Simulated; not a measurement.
Input

```yaml
crystal:
  lattice:
    - [-1.3748576415, 1.3748576415, 1.3748576415]
    - [1.3748576415, -1.3748576415, 1.3748576415]
    - [1.3748576415, 1.3748576415, -1.3748576415]
  atoms:
    - { symbol: Mn, position: [0.0, 0.0, 0.0], spin: 1.159 }
hamiltonian:
  xc: r2scan
  pseudopotentials:
    kind: paw
    paw:
      Mn: "pseudopotentials/Mn.paw"
basis:
  ecutwfc: 500
  fft_grid_basis: typed
kpoints:
  mp_grid: { grid: [18, 18, 18], shift: [0, 0, 0] }
magnetization:
  spin_polarized: true
scf:
  occupations: { method: fermi_dirac, width: 0.05 }
  lower_state_search: "off"
output:
  stress: true
```

Output

```
Engine: dft, x86_64-unknown-linux-gnu
Pseudopotentials: kind: paw
Pseudopotential: Mn, paw, valence charge 15, recommended cutoff 500 eV (meta_gga) 
Functional definition: r2SCAN
  parameter k0 = 0.174
  parameter k1 = 0.065
  parameter a1 = 4.9479
  exchange = r2scan_x(k0 = k0, k1 = k1, a1 = a1)
  correlation = r2scan_c
Crystal: 1 atoms, lattice volume = 10.395 Å³
Basis set: ecut = 500 eV, 249 PW (Γ), exchange–correlation on 72×72×72 points (64 copies of the dense FFT grid, shifted against one another)
Bands: 13, of which v1, the nominal top of the filled ones, is band 8 counted from 1 (7 counted from 0)
Symmetry: 48 space group operations
Space group: Im-3m (ITA 229), of the structure as read, at distance tolerance 2.2e-5 Å
Magnetic group: BNS 229.140 (UNI 1642), of the structure as read, at distance tolerance 2.2e-5 Å
k-points: 195 of 5832
Non-local potential: Mn, projectors of the file, l = 0: 3, l = 1: 2, l = 2: 3, l = 3: 1
PAW form: soft (Blöchl's): semilocal exchange-correlation on the pseudo side does not see the compensation charge
PAW frozen core: Mn, regenerated for the run's functional (the file was generated under x = pbe(κ = 0.804, μ = 0.2195149727645171), c = pbe(β = 0.06672455060314922))
PAW one-centre angular grid: Mn, 590 points (default); XC on 160 Gauss nodes
Initial density: superposition of atomic densities (chi_scale 0.1, normalization cell)
Starting moments: Σ|m| = 1.159 μB on 1 of 1 site
Initial wavefunctions: pseudopotential atomic-orbital guess
Functional: x = r2scan, c = r2scan; τ floored in thin density (d = 2e-4 eV/Å³)
SCF iter   1: F=-3902.750886 eV  HF=-3903.638044 eV  |F-HF|=8.87e-1  |Δ(HF+E_count)|=         —  Δρ=8.09e-2 (↑8.09e-2 ↓5.85e-2)  dr2=1.26e0  dr2_τ=1.37e-2  dr2_m=3.40e-2  M=0.922 μB ∫|m|=0.925 μB  β_m=0.30  ethr=3.10e-3  ⟨swp⟩=4.5  Hψ=25243  notcnv=0
SCF iter   2: F=-3903.475672 eV  HF=-3903.419911 eV  |F-HF|=5.58e-2  |Δ(HF+E_count)|=   2.18e-1  Δρ=2.05e-2 (↑1.21e-2 ↓2.05e-2)  dr2=1.88e-2  dr2_τ=4.16e-3  dr2_m=5.73e-3  M=0.999 μB ∫|m|=1.008 μB  β_m=0.30  ethr=3.10e-3  ⟨swp⟩=2.9  Hψ=13787  notcnv=0  defer=182  κ⁻¹=1.0e0(r=1)
SCF iter   3: F=-3903.483483 eV  HF=-3903.454871 eV  |F-HF|=2.86e-2  |Δ(HF+E_count)|=   3.50e-2  Δρ=1.58e-2 (↑8.30e-3 ↓1.58e-2)  dr2=9.72e-3  dr2_τ=2.24e-4  dr2_m=4.32e-3  M=0.998 μB ∫|m|=1.016 μB  β_m=1.00  ethr=1.25e-4  ⟨swp⟩=2.5  Hψ=9796  notcnv=0  defer=181  κ⁻¹=1.2e-3(r=2)
SCF iter   4: F=-3903.493636 eV  HF=-3903.482084 eV  |F-HF|=1.16e-2  |Δ(HF+E_count)|=   2.72e-2  Δρ=6.71e-3 (↑6.71e-3 ↓3.20e-3)  dr2=2.55e-3  dr2_τ=2.93e-5  dr2_m=1.66e-3  M=0.995 μB ∫|m|=1.043 μB  β_m=1.00  ethr=6.48e-5  ⟨swp⟩=2.5  Hψ=11770  notcnv=0  defer=181  κ⁻¹=4.1e-6(r=3)
SCF iter   5: F=-3903.495422 eV  HF=-3903.486031 eV  |F-HF|=9.39e-3  |Δ(HF+E_count)|=   3.95e-3  Δρ=3.29e-3 (↑1.09e-3 ↓3.29e-3)  dr2=7.99e-4  dr2_τ=7.91e-6  dr2_m=2.52e-4  M=0.996 μB ∫|m|=1.055 μB  β_m=1.00  ethr=1.70e-5  ⟨swp⟩=2.5  Hψ=11574  notcnv=0  defer=180  κ⁻¹=2.0e-6(r=4)
...
SCF iter  12: F=-3903.499816 eV  HF=-3903.498789 eV  |F-HF|=1.03e-3  |Δ(HF+E_count)|=   1.02e-3  Δρ=1.12e-3 (↑1.12e-3 ↓8.20e-4)  dr2=3.12e-5  dr2_τ=1.06e-6  dr2_m=4.49e-5  M=1.056 μB ∫|m|=1.129 μB  β_m=1.20  ethr=1.56e-7  ⟨swp⟩=2.0  Hψ=7853  notcnv=0  defer=179  κ⁻¹=2.4e-2(r=2)
SCF iter  13: F=-3903.500067 eV  HF=-3903.499592 eV  |F-HF|=4.75e-4  |Δ(HF+E_count)|=   8.03e-4  Δρ=7.58e-4 (↑7.58e-4 ↓5.80e-4)  dr2=1.66e-5  dr2_τ=4.93e-7  dr2_m=1.77e-5  M=1.066 μB ∫|m|=1.141 μB  β_m=1.20  ethr=1.56e-7  ⟨swp⟩=2.0  Hψ=7889  notcnv=0  defer=180  κ⁻¹=2.3e-2(r=3)
SCF iter  14: F=-3903.500285 eV  HF=-3903.500261 eV  |F-HF|=2.42e-5  |Δ(HF+E_count)|=   6.69e-4  Δρ=2.46e-4 (↑2.46e-4 ↓2.04e-4)  dr2=4.29e-7  dr2_τ=9.32e-8  dr2_m=4.69e-6  M=1.089 μB ∫|m|=1.170 μB  β_m=1.20  ethr=1.10e-7  ⟨swp⟩=2.2  Hψ=8970  notcnv=0  defer=180  κ⁻¹=2.5e-4(r=4)
SCF iter  15: F=-3903.500292 eV  HF=-3903.500280 eV  |F-HF|=1.21e-5  |Δ(HF+E_count)|=   1.91e-5  Δρ=1.16e-4 (↑1.11e-4 ↓1.16e-4)  dr2=1.04e-7  dr2_τ=8.89e-9  dr2_m=1.13e-6  M=1.087 μB ∫|m|=1.167 μB  β_m=1.20  ethr=2.86e-9  ⟨swp⟩=2.1  Hψ=8215  notcnv=0  defer=180  κ⁻¹=2.3e-4(r=5)
SCF iter  16: F=-3903.500293 eV  HF=-3903.500281 eV  |F-HF|=1.19e-5  |Δ(HF+E_count)|=   7.01e-7  Δρ=6.95e-5 (↑6.95e-5 ↓6.17e-5)  dr2=2.33e-8  dr2_τ=5.96e-9  dr2_m=3.93e-7  M=1.088 μB ∫|m|=1.169 μB  β_m=1.20  ethr=6.67e-10  ⟨swp⟩=4.5  Hψ=15736  notcnv=0  κ⁻¹=5.7e-5(r=6)
SCF iter  17: F=-3903.500296 eV  HF=-3903.500294 eV  |F-HF|=1.49e-6  |Δ(HF+E_count)|=   1.32e-5  Δρ=4.57e-5 (↑4.57e-5 ↓3.93e-5)  dr2=7.09e-9  dr2_τ=1.98e-9  dr2_m=1.70e-7  M=1.087 μB ∫|m|=1.167 μB  β_m=1.20  ethr=1.56e-10  ⟨swp⟩=4.9  Hψ=16196  notcnv=0  κ⁻¹=8.8e-6(r=7)
SCF iter  18: F=-3903.500296 eV  HF=-3903.500294 eV  |F-HF|=1.74e-6  |Δ(HF+E_count)|=   4.26e-8  Δρ=6.62e-6 (↑6.62e-6 ↓4.69e-6)  dr2=1.05e-9  dr2_τ=1.46e-10  dr2_m=2.56e-9  M=1.087 μB ∫|m|=1.167 μB  β_m=1.20  ethr=4.73e-11  ⟨swp⟩=4.0  Hψ=14777  notcnv=0  κ⁻¹=2.6e-6(r=8)
SCF iter  19: F=-3903.500296 eV  HF=-3903.500296 eV  |F-HF|=3.28e-7  |Δ(HF+E_count)|=   1.57e-6  Δρ=7.39e-6 (↑7.39e-6 ↓6.09e-6)  dr2=3.10e-10  dr2_τ=5.51e-11  dr2_m=4.23e-9  M=1.087 μB ∫|m|=1.168 μB  β_m=1.20  ethr=7.02e-12  ⟨swp⟩=4.0  Hψ=14302  notcnv=0  κ⁻¹=1.1e-6(r=8)
SCF iter  20: F=-3903.500296 eV  HF=-3903.500296 eV  |F-HF|=3.99e-8  |Δ(HF+E_count)|=   3.29e-7  Δρ=1.57e-6 (↑1.57e-6 ↓1.21e-6)  dr2=1.88e-11  dr2_τ=3.29e-12  dr2_m=1.76e-10  M=1.088 μB ∫|m|=1.168 μB  ethr=2.06e-12  ⟨swp⟩=3.9  Hψ=13635  notcnv=0
SCF 1 converged in 20 iterations: F = -3903.500296 eV  dr2 = 1.88e-11
this state was not tested for a lower state beside it, because the mixer in use, unlike msr1, does not test its closes by its own steps (another_mixer; see scf.mixing.algorithm and scf.lower_state_search)
SCF converged after 20 iterations
Magnetization: 1.0876 μB (8.0438 up, 6.9562 down)
Absolute magnetization: 1.1683 μB (∫|ρ↑−ρ↓|, with the PAW one-centre terms)
Spin contamination: 0.0226 ħ² per cell (⟨S²⟩ above its minimum at these occupations)
Per-site moments (μB) at R_I (Å): [(1.1184172157840788, 0.9822958564040807)]
Free energy (F): -3903.500296 eV
Harris-Foulkes:  -3903.500296 eV  (|F-HF|=3.99e-8)
Internal energy: -3903.486364 eV  (E = F + TS)
E sigma→0 (E₀):  -3903.493330 eV
Entropy (-TS):   -0.013932 eV (-13.932 meV/atom)
Fermi energy:    21.144465 eV
--- Per-component energies (eV) ---
  E_band       = -164.684033
  E_kinetic    = 309.337255
  E_local      = -1526.608031  (includes V_loc(G=0)·N_el)
  E_nonlocal   = 238.298149
  E_hartree    = 638.318532
  E_xc         = -112.221938
  E_vxc        = -165.446480  (∫ρ·V_xc dr)
  E_paw        = -1306.318747  (= ΣΔE_a)
  E_vpaw       = -308.267692  (= ΣTr[D̂ρ^β])
  E_aug_tail   = -0.000004  (compensation charges beyond the density's cutoff)
  E_vtau       = 11.365882  (kinetic-family band-sum trace: ∫τ·v_τ [+ j·A + Jᵃ·Aᵃ] dr)
  E_ewald      = -2144.008537
  E_core_change = -0.283043  (= ΣΔE_core)
  E_smearing   = -0.013932  (= −TS)
  E_closure    = -0.000000  (closes the sum)
  Σ components = -3903.500296   (vs F -3903.500296, Δ=0.00e0)
--- Stress (GPa, compression-positive) ---
       11.252527       0.000000       0.000000
        0.000000      11.252527       0.000000
        0.000000       0.000000      11.252527
  P = ⅓ Tr σ = 11.2525 GPa (112.525 kbar)
```

Launched by

```sh
dft run input.yaml --threads 1 --pin off --max-ram 3584MiB --backend cpu --events-out ev --progress --plain --runs-dir out
```

On 1 thread of Intel(R) Xeon(R) Platinum 8259CL CPU @ 2.50GHz (Skylake/Cascade Lake) (shared host) this took about 20 s of wall time and 20 s of CPU time.
